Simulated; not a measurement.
Theory: DFT PBE, scalar-relativistic, plane waves, PAW. All cells share a 420 eV cutoff and Γ-centred k meshes spaced about 0.3 Å⁻¹ or finer (0.25 for metals, 2π included). No spin polarisation.

All energies are static (0 K, no zero-point motion).

Compare these two cells of Ga2As5, each relaxed at this level.

A.

```xyz
14
Lattice="3.9583 0.0000 0.0000 -1.9791 3.4280 0.0000 0.0000 0.0000 25.1868" Properties=species:S:1:pos:R:3 pbc="T T T"
Ga    1.9791    1.1427   22.0732
Ga    0.0000    0.0000   18.6651
Ga    0.0000    2.2853    3.1136
Ga    0.0000    0.0000    6.5217
As    0.0000    0.0000   14.9815
As    0.0000    2.2853   13.7168
As    0.0000    0.0000   21.2505
As    0.0000    2.2853   17.7467
As    1.9791    1.1427   24.6752
As    0.0000    0.0000    3.9362
As    1.9791    1.1427    7.4401
As    0.0000    2.2853    0.5116
As    0.0000    0.0000   10.2053
As    1.9791    1.1427   11.4700
```

B.

```xyz
14
Lattice="3.9627 0.0000 0.0000 -1.9813 3.4318 0.0000 0.0000 0.0000 25.8279" Properties=species:S:1:pos:R:3 pbc="T T T"
Ga    0.0000    2.2879    3.2138
Ga    1.9813    1.1439   22.6142
Ga    0.0000    2.2879    7.5718
Ga    1.9813    1.1439   18.2562
As    0.0000    0.0000    3.9857
As    0.0000    2.2879    0.5872
As    0.0000    0.0000   21.8423
As    1.9813    1.1439   25.2407
As    1.9813    1.1439    6.7821
As    0.0000    2.2879   10.2233
As    1.9813    1.1439   11.4655
As    0.0000    2.2879   19.0459
As    1.9813    1.1439   15.6046
As    0.0000    2.2879   14.3624
```

Question: Which would you expect to be lower, and how large is the difference?

Answer: A is lower, by 50 meV/atom. A has space group P-3m1 (No. 164), 24.4 Å³/atom and no gap on its mesh; B has space group P-3m1 (No. 164), 25.1 Å³/atom and no gap. Counting As atoms around Ga (those within 1.25 times the shortest such distance or 1.15 times the sum of covalent radii, 1.27 where that leaves under three; a plus sign parts nearer from farther groups; a slash parts the counts of unlike sites), A has Ga 4 and B has Ga 3+1/4. A and B both hold As–As nets. Both come from trial cells of a structure search, whose lowest cell (P3m1, 24.0 Å³/atom) lies 57 meV/atom below the lower of the two.

No dispersion correction is applied, so the spacing and binding between layers, chains or molecules are poorly described (P-3m1 at 24.4 Å³/atom, P-3m1 at 25.1 Å³/atom), and this can change margins and order among such cells. Cells relaxed within their symmetry can be saddle points. Some candidate types were left out of the draw beforehand, so a known form may be missing.

Cost: 3 of the runs behind this (PBE cell relaxation; inputs of 14 atoms) needed 11 to 20 min of wall time each, on one thread of AMD EPYC 7R43 (Zen 3). Launch command: `dft run input.yaml --threads 1 --pin off --max-ram 2560MiB --backend cpu --events-out ev --progress --plain --runs-dir out`. The hosts were shared, and the program was a development build.
